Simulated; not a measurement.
**Relaxing ReS2 in the fluorite type**

First guess:

```
CELL_PARAMETERS angstrom
0.00000 2.67966 2.67966
2.67966 0.00000 2.67966
2.67966 2.67966 0.00000
ATOMIC_POSITIONS crystal
Re 0.00000 0.00000 0.00000
S 0.25000 0.25000 0.25000
S 0.75000 0.75000 0.75000
```

These are results of DFT, PBE, PAW with the program's default frozen-core files, scalar-relativistic, not measurements.

Cell and atoms relax within the symmetry of the start on a 12×12×12 k mesh with 0.08 eV Fermi–Dirac smearing.

The start is built from a prototype, known or not as a phase of this compound; the cutoff is 420 eV.

Spin polarisation is left out, and whether a magnetic state lies lower isn't shown here.

Spin–orbit coupling is left out, though it moves levels of the heavy atoms by tenths of an eV or more.

Question: What is the pressure of the first guess?

Answer: 61.2 GPa.

Question: What does it relax to?

Answer: a = 5.764 Å, b = 5.764 Å, c = 5.764 Å, α = 90.00°, β = 90.00°, γ = 90.00° (conventional cell), 15.95 Å³ per atom:
```
CELL_PARAMETERS angstrom
0.00000 2.88178 2.88178
2.88178 0.00000 2.88178
2.88178 2.88178 0.00000
ATOMIC_POSITIONS crystal
Re 0.00000 0.00000 0.00000
S 0.25000 0.25000 0.25000
S 0.75000 0.75000 0.75000
```

Question: How much energy does the relaxation release?

Answer: 489 meV/atom.

Time and hardware: the run behind this (3 atoms in its input) needed 19 s on one thread (processor not recorded). The program was a development build.
